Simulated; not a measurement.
## (111) slab of diamond Si, 25.9 Å thick as cut, ended by F

Level of theory: DFT, PBEsol, PAW, plane waves.

Command (of this form; memory limits and the device number are left out):

```sh
dft run in.yaml --threads 7 --pin off --runs-dir r --events-out ev --progress --plain
```

The input less its lattice and atoms:

```yaml
kpoints:
  mp_grid: { grid: [6, 6, 1] }
hamiltonian:
  xc: pbesol
scf:
  occupations: { method: fermi_dirac, width: 0.01 }
relax:
  f_tol: 0.03
  max_steps: 80
  escape_saddle: false
  adjacent_minimum: "off"
output:
  forces: true
  eigenvalues: true
  populations: true
```

Start:

```
Si F
1.0
     2.71639   -2.71639    0.00000
     0.00000    2.71639   -2.71639
    23.88910   23.88910   23.88910
Si F
18 2
Direct
  0.00137 0.99999 0.81245
  0.00009 0.00339 0.35807
  0.00063 0.99629 0.58524
  0.99660 0.99278 0.18842
  0.01521 0.00103 0.41551
  0.99628 0.99761 0.64197
  0.32811 0.66436 0.20675
  0.33269 0.65674 0.43392
  0.34589 0.67430 0.66135
  0.33080 0.66245 0.26332
  0.32664 0.66541 0.49074
  0.33790 0.66921 0.71761
  0.66629 0.33770 0.28226
  0.67123 0.33167 0.51072
  0.67046 0.33477 0.73652
  0.67901 0.33123 0.33861
  0.67159 0.34132 0.56634
  0.66033 0.33167 0.79403
  0.00070 0.00477 0.85261
  0.00717 0.99817 0.14782
```

Steps:

```csv
step,energy less the first (eV),largest force component (eV/Å)
start,0.000,1.182
1,-0.185,0.791
2,-0.237,0.050
3,-0.237,0.005
```

A structure on the way, about -0.18 eV from the start:

```
Si F
1.0
     2.71639   -2.71639    0.00000
     0.00000    2.71639   -2.71639
    23.88910   23.88910   23.88910
Si F
18 2
Cartesian
  19.3960 19.3763 19.3815
  8.5648 8.5612 8.5472
  16.6924 13.9867 11.2691
  4.5290 7.2086 1.8082
  9.9268 9.9207 9.9104
  18.0512 15.3415 12.6264
  5.8603 5.8288 3.1378
  11.2723 11.2797 8.5583
  16.7031 16.6936 13.9764
  7.2197 7.1921 4.4882
  12.6190 12.6495 9.9151
  18.0583 18.0454 15.3312
  8.5800 5.8396 5.8416
  13.9824 11.2836 11.2713
  19.4146 16.6858 16.6886
  9.9344 7.1942 7.1972
  15.3355 12.6320 12.6165
  20.7765 18.0475 18.0511
  20.3703 23.0036 17.6250
  6.2599 3.5355 0.8856
```

End:

```
Si F
1.0
     2.71639   -2.71639    0.00000
     0.00000    2.71639   -2.71639
    23.88910   23.88910   23.88910
Si F
18 2
Direct
  0.00163 0.00030 0.81197
  0.00187 0.99954 0.35818
  0.00217 0.99986 0.58541
  0.00176 0.99921 0.18847
  0.00197 0.99960 0.41501
  0.00222 0.99984 0.64224
  0.33508 0.66590 0.20670
  0.33530 0.66629 0.43392
  0.33559 0.66651 0.66114
  0.33516 0.66620 0.26359
  0.33535 0.66640 0.49075
  0.33564 0.66658 0.71796
  0.66848 0.33288 0.28247
  0.66868 0.33308 0.50967
  0.66901 0.33324 0.73684
  0.66855 0.33285 0.33928
  0.66882 0.33318 0.56650
  0.66826 0.33364 0.79374
  0.00170 0.00027 0.85092
  0.00176 0.99947 0.14952
```

The calculation finished and met its thresholds.

Time: 38 s of wall time on 7 threads of a Neoverse-V2 processor, on a host shared with other runs; peak host memory 1.8 GiB.

**Question.** How much energy did the relaxation gain, and which atom moved most?

**Answer.** 0.24 eV in 3 steps, from a start with small random displacements; atom 20 (F) moved 0.07 Å, the median atom 0.03 Å (drift of the whole cell removed).
